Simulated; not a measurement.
# Structures of LiZrPd: which is lowest?

Plane-wave DFT with scalar-relativistic PAW potentials, cutoff 420 eV, Γ-centred meshes chosen by cell and gap, Gaussian smearing with energies taken to zero width. Every cell was relaxed (cell and atoms) in a run of its own, within the symmetry of its start. Functional: PBE.

Relaxed structures (starts from databases or built by putting these elements on another compound's sites):
A. P4/nmm, 6 atoms in the computed cell, a = 4.138 Å, c = 7.182 Å; sites (symmetry × multiplicity) Li 4mm × 2, Zr -4m2 × 2, Pd 4mm × 2; start: built
B. P6_3/mmc, 6 atoms in the computed cell, a = 4.835 Å, c = 5.330 Å; sites (symmetry × multiplicity) Li -3m. × 2, Zr -6m2 × 2, Pd -6m2 × 2; start: built

Problem. Rank them by energy. Could pressure change the order?

Solution.
| structure | group | E − E(lowest) (meV/atom) | V (Å³/atom) | gap on mesh (eV) |
| --- | --- | --- | --- | --- |
| B | P6_3/mmc | 0.0 | 17.98 | 0.00 |
| A | P4/nmm | 205 | 20.50 | 0.00 |

B is lowest, 205 meV/atom under A. The lowest is also the densest of these, so pressure wouldn't bring one of the others in at first order. Other structures may lie lower than all of these, and vibrations aren't counted.

Of two timed runs behind this (PBE cell relaxation; inputs of 6 atoms), the shorter took 86 s of wall time and the longer 2.1 min, on one thread of Arm Neoverse V1. Launch command: `dft run input.yaml --threads 1 --pin off --max-ram 2560MiB --backend cpu --events-out ev --progress --plain --runs-dir out`. The hosts were shared with other jobs. The program was a development build.
